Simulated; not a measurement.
**F started on a N site in zincblende AlN, 64 atoms, charge +2**

All numbers come from an electronic-structure code (PAW, plane waves, no spin–orbit coupling) at the single k point (¼, ¼, ¼) without its symmetry partners. The atoms were relaxed with PBEsol in a fixed cell; other functionals are single points on those atoms unless said otherwise. The valence top and gap of the host come from its small cell on a dense mesh, with the band extrema sought between the mesh points, lined up by the mean potential, PBEsol gap 3.19 eV, HSE06 gap 4.55 eV. The charge correction uses an assumed dielectric constant of 8.5.

Cell: a = 8.755 Å, b = 8.755 Å, c = 8.755 Å, α = 90.00°, β = 90.00°, γ = 90.00°.

Nearest atoms after relaxation, from the placed atom (for vacancies from the middle of the vacant sites): Al at 2.13 Å, Al at 2.13 Å, Al at 2.13 Å, Al at 2.13 Å, N at 3.09 Å, N at 3.09 Å, N at 3.09 Å, N at 3.09 Å.

Chemical potentials μ are those of reference phases of the elements at zero temperature by the same functional (the usual solids, diamond for C, grey Sn, and the molecules H2, N2, O2, F2, Cl2, Br2 and S8).

| functional | E(defect) − E(host) − Σ nμ + q·E_VBM (eV) | monopole (eV) | alignment (eV) | formation energy at E_F = VBM (eV) | moment (μB) | wall time, shared host |
| --- | --- | --- | --- | --- | --- | --- |
| PBEsol | -4.81 | 1.10 | -0.13 | -3.84 | 0 (no spin) | 18 s on 7 threads of Neoverse-V2 (relaxation) |

Problem. Estimate the formation energy and moment that HSE06 gives on these atoms.

Solution. -5.57 eV at E_F = VBM (-6.56 eV before the monopole term 1.10 eV and the alignment -0.11 eV), moment 0 (no spin).

Problem. How does the monopole term follow by hand for this cubic cell?

Solution. q²·α·e²/(4πε₀)/(2εL) with the Madelung constant α = 2.837 and e²/4πε₀ = 14.40 eV·Å: 4 × 2.837 × 14.40 / (2 × 8.5 × 8.755) = 1.10 eV.

HSE06 one-electron levels near the gap (the ten most localised at most), from the host's valence top, not corrected for the charge's images:

```
level (eV)  spin  filling  atoms sharing it  element of the atom with most weight
     -0.18  both     2.00              26.5                                spread
     -0.18  both     2.00              26.6                                spread
     -0.17  both     2.00              34.1                                spread
     -0.06  both     2.00              37.3                                spread
     -0.05  both     2.00              37.3                                spread
```

All elements are taken at their own reference at once; growth conditions shift these energies, within the limits that competing phases set.

One k point and a cell of this size can leave errors of several tenths of an eV in such numbers.
